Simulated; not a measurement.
**HoHgF₄: competing structures**

Level of theory: DFT PBE, scalar-relativistic, plane waves, PAW, and for the lanthanide a 4f-in-core norm-conserving potential. Settings: cutoff 690 eV, Γ-centred meshes spaced at most about 0.3 Å⁻¹, and about 0.25 Å⁻¹ or finer for metals (2π included), Gaussian smearing. No spin polarisation.

Formation energies are uncorrected and refer to the elements' standard structures at the same level (F₂ as a molecule). The references include crystalline Hg.

All energies are static (0 K, no zero-point motion). Only the structures computed here compete, so a lower one can exist. No dispersion correction is applied, so the spacing and binding between layers, chains or molecules are poorly described (Cmmm, P6/mmm), and this can change margins and order among such cells. These runs have no spin–orbit coupling, which can matter for Hg. In Cmmm, P4/mmm, P6/mmm, F-43m an odd number of valence electrons (the lanthanide is held trivalent, its 4f shell in the core) allows no gap without spin; another valence of the lanthanide, a larger cell or a magnetic state could open one. A magnetic state wasn't ruled out in cells without spin, among them Cmmm, P4/mmm, P6/mmm, F-43m.

Invented guesses were relaxed alike, and ends that match in structure were merged. ΔE counts from the first row. Coordination counts F atoms around Hg and Ho (those within 1.25 times the shortest such distance or 1.15 times the sum of covalent radii, 1.27 where that leaves under three; a plus sign parts nearer from farther groups; the shortest distance is added where it exceeds 1.18 times the sum of covalent radii). The ends were matched against large subsets of the Crystallography Open Database and the Materials Project, so a missing match doesn't prove that a structure is unreported.

```
#          reached from  type and space group  atoms  Å³/atom              coordination  ΔE (meV/atom)  gap on mesh (eV)  in databases
1    TaAlO4 type (Cmmm)         Cmmm (No. 65)      6     20.4   Ho 6, Hg 4+2 from 2.6 Å              0              0.00      no match
2  LaNdC4 type (P4/mmm)      P4/mmm (No. 123)      6     13.9  Ho 2+8, Hg 10 from 2.7 Å            458              0.00      no match
3           random cell      P6/mmm (No. 191)      6     23.1   Ho 2, Hg 6+2 from 2.4 Å           1131              0.00      no match
4  ZrAlCo4 type (F-43m)       F-43m (No. 216)      6     13.4   Ho 12, Hg 12 from 2.8 Å           1329              0.00      no match
```

The lowest: Space group Cmmm (No. 65), orthorhombic, a = 8.111 Å, b = 8.676 Å, c = 3.474 Å. Ho is surrounded by 6 F at 2.14–2.20 Å; around Hg lie 4 F at 2.59 Å and 2 F at 2.99 Å; F on a site of symmetry 2mm is surrounded by 1 Ho at 2.14 Å and 2 Hg at 2.59 Å; around F on a site of symmetry m2m lie 2 Ho at 2.20 Å, 1 F at 2.70 Å and 1 Hg at 2.99 Å. Its energy over the elements is −2.94 eV/atom. It lies below the elements, which doesn't yet make it stable against other compounds or structures. An observed structure of this formula, if there is one, may be missing.

```cif
data_structure
_symmetry_space_group_name_H-M 'Cmmm'
_symmetry_Int_Tables_number 65
_cell_length_a 8.1115
_cell_length_b 8.6762
_cell_length_c 3.4735
_cell_angle_alpha 90.000
_cell_angle_beta 90.000
_cell_angle_gamma 90.000
_cell_volume 244.45
loop_
_atom_site_label
_atom_site_type_symbol
_atom_site_symmetry_multiplicity
_atom_site_Wyckoff_symbol
_atom_site_fract_x
_atom_site_fract_y
_atom_site_fract_z
_atom_site_occupancy
Ho1 Ho 2 a 0.00000 0.00000 0.00000 1
Hg1 Hg 2 c 0.50000 0.00000 0.50000 1
F1 F 4 g 0.73611 0.00000 0.00000 1
F2 F 4 j 0.50000 0.65536 0.50000 1
```

The second: Space group P4/mmm (No. 123), tetragonal, a = 3.314 Å, c = 7.568 Å. Ho has 2 F at 2.15 Å and 8 F at 2.57 Å; Hg has 10 F at 2.72–2.86 Å and 4 Hg at 3.31 Å; F on its first site has 1 Ho at 2.15 Å, 4 F at 2.58 Å and 4 Hg at 2.86 Å; around F on its second site lie 1 F at 2.13 Å, 4 Ho at 2.57 Å, 4 F at 2.58 Å and 1 Hg at 2.72 Å. Counting F atoms around Hg and Ho, the first has Ho 6, Hg 4+2 from 2.6 Å and the second has Ho 2+8, Hg 10 from 2.7 Å. Cells relaxed within their symmetry can be saddle points. Some candidate types were left out of the draw beforehand, so a known form may be missing.

The lanthanide is trivalent by construction, without f bands, f moments or other valences. The reference runs of the other elements, and any phases without the lanthanide, used 420 eV, which shifts energies against them by under 10 meV/atom. The lanthanide's reference is the lowest of its hcp, dhcp and fcc cells.
